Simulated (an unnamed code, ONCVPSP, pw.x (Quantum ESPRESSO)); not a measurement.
**Equation-of-state test of one ONCV potential (W (Z = 74))**

```
Element                 : W (Z = 74)
Generator               : ONCVPSP 4.0.1.1 (patched build)
Type                    : optimised norm-conserving Vanderbilt (ONCV)
Functional              : PBE
Relativity              : scalar-relativistic
Frozen core             : [Kr] 4d10 4f14
Valence charge          : 14
Reference configuration : 5s2 5p6 5d4 6s2
Partial waves           : 5s+6s: rc 1.65 bohr, ncon 3, nbas 7, qcut 5.9 1/bohr, 2 projectors; 5p: rc 1.55 bohr, ncon 5, nbas 8, qcut 8.4 1/bohr, 3 projectors, debl 1.4 Ha; 5d: rc 2.35 bohr, ncon 4, nbas 8, qcut 6 1/bohr, 2 projectors, debl 1.5 Ha
Local potential         : polynomial inside 1.35 bohr (lpopt 3, dvloc0 0 Ha)
Core correction         : Teter function, parameters optimised by the program
```

In the p channel the program set the typed energies aside and used -1.588, 0.250, 1.650 Ha.

Crystal test: bcc W in pw.x 7.5, no spin, 14³ k-points, Fermi–Dirac smearing 0.01 Ry, cutoffs 85/340 Ry. The reference is all-electron LAPW (unnamed code) with the same functional, mesh and smearing; V0 and B0 come from Birch–Murnaghan fits to the pressures at five volumes. Errors are pseudo minus all-electron; Δ is the rms difference of the E(V) curves that follow from these fits, minima aligned, over ±6 % about the mean V0. Mesh and smearing are coarse, so the numbers serve the comparison and aren't converged zero-temperature values; the lattice is a test structure that the element need not adopt.

```json
{"V (Å³/atom)": "15.323", "P all-electron (GPa)": "17.51", "P pseudo (GPa)": "13.54"}
{"V (Å³/atom)": "15.727", "P all-electron (GPa)": "8.35", "P pseudo (GPa)": "4.78"}
{"V (Å³/atom)": "16.130", "P all-electron (GPa)": "0.30", "P pseudo (GPa)": "-2.96"}
{"V (Å³/atom)": "16.533", "P all-electron (GPa)": "-6.79", "P pseudo (GPa)": "-9.75"}
{"V (Å³/atom)": "16.936", "P all-electron (GPa)": "-13.02", "P pseudo (GPa)": "-15.72"}
```

All-electron: a0 = 3.184 Å (V0 = 16.15 Å³/atom), B0 = 300.6 GPa.

Pseudopotential: mean pressure error (GPa): -3.29; a0 (Å): 3.173; a0 error (%): -0.37; B0 error (%): +0.3; Δ (meV/atom): 11.7.

**Question.** At the middle volume, how do free energy and pressure move when the wave cutoff is lowered (ecutrho kept at four times it)?

**Answer.**

```tsv
cutoff (Ry)	shift of F (meV/atom)	shift of P (GPa)
38	+3999.0	-110.37
51	+689.0	-37.77
68	+15.9	-2.13
```

The run at the middle volume (104 k-points, 8 iterations) took about 32 s on one core of a shared host (Neoverse-N1, 64 threads, 498 GiB, load 23).
